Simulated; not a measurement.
Computed with an electronic-structure code, DFT PBE, scalar-relativistic, plane waves, PAW, and for the lanthanide a 4f-in-core norm-conserving potential. All cells share a 690 eV cutoff and Γ-centred k meshes spaced at most about 0.3 Å⁻¹ (about 0.25 or finer for metals, 2π included). No spin polarisation in the final relaxations.

These are static total energies at zero pressure.

Compare these two cells of TbBeC, each relaxed at this level.

1.

```xyz
3
Lattice="3.3639 0.0000 0.0000 -1.6819 2.9132 0.0000 0.0000 0.0000 3.8245" Properties=species:S:1:pos:R:3 pbc="T T T"
Tb    1.6819    0.9711    0.0000
Be    0.0000    0.0000    1.9122
C     0.0000    1.9421    1.9122
```

2.

```xyz
6
Lattice="3.4972 0.0000 0.0000 0.0000 3.4972 0.0000 0.0000 0.0000 7.1158" Properties=species:S:1:pos:R:3 pbc="T T T"
Tb    0.0000    0.0000    5.3368
Tb    0.0000    0.0000    1.7789
Be    1.7486    1.7486    3.5579
Be    1.7486    1.7486    0.0000
C     0.0000    1.7486    0.0000
C     1.7486    0.0000    3.5579
```

Task: Which would you expect to be lower, and how large is the difference?

Result: Cell 1 is lower, by 35 meV/atom. Cell 1 has space group P-6m2 (No. 187), 12.5 Å³/atom and no gap on its mesh; cell 2 has space group P4_2/mmc (No. 131), 14.5 Å³/atom and no gap. Counting C atoms around Be and Tb (those within 1.25 times the shortest such distance or 1.15 times the sum of covalent radii, 1.27 where that leaves under three), cell 1 has Tb 6, Be 3 and cell 2 has Tb 4, Be 2. The denser one is the lower, and pressure would at first widen the difference. Both come from invented guesses.

In P-6m2 an odd number of valence electrons (the lanthanide is held trivalent, its 4f shell in the core) allows no gap without spin; another valence of the lanthanide, a larger cell or a magnetic state could open one. With atoms moved at random, P-6m2 came back. Other cells relaxed within their symmetry can be saddle points.

The lanthanide is trivalent by construction, without f bands, f moments or other valences.

Time and hardware: of two of the runs behind this (PBE cell relaxation; inputs of 3 to 6 atoms), the shorter took 71 s of wall time and the longer 1.7 min, on one thread of Arm Neoverse V2. Launch command: `dft run input.yaml --threads 1 --pin off --max-ram 2560MiB --backend cpu --events-out ev --progress --plain --runs-dir out`. The hosts were shared with other jobs. The program was a development build.
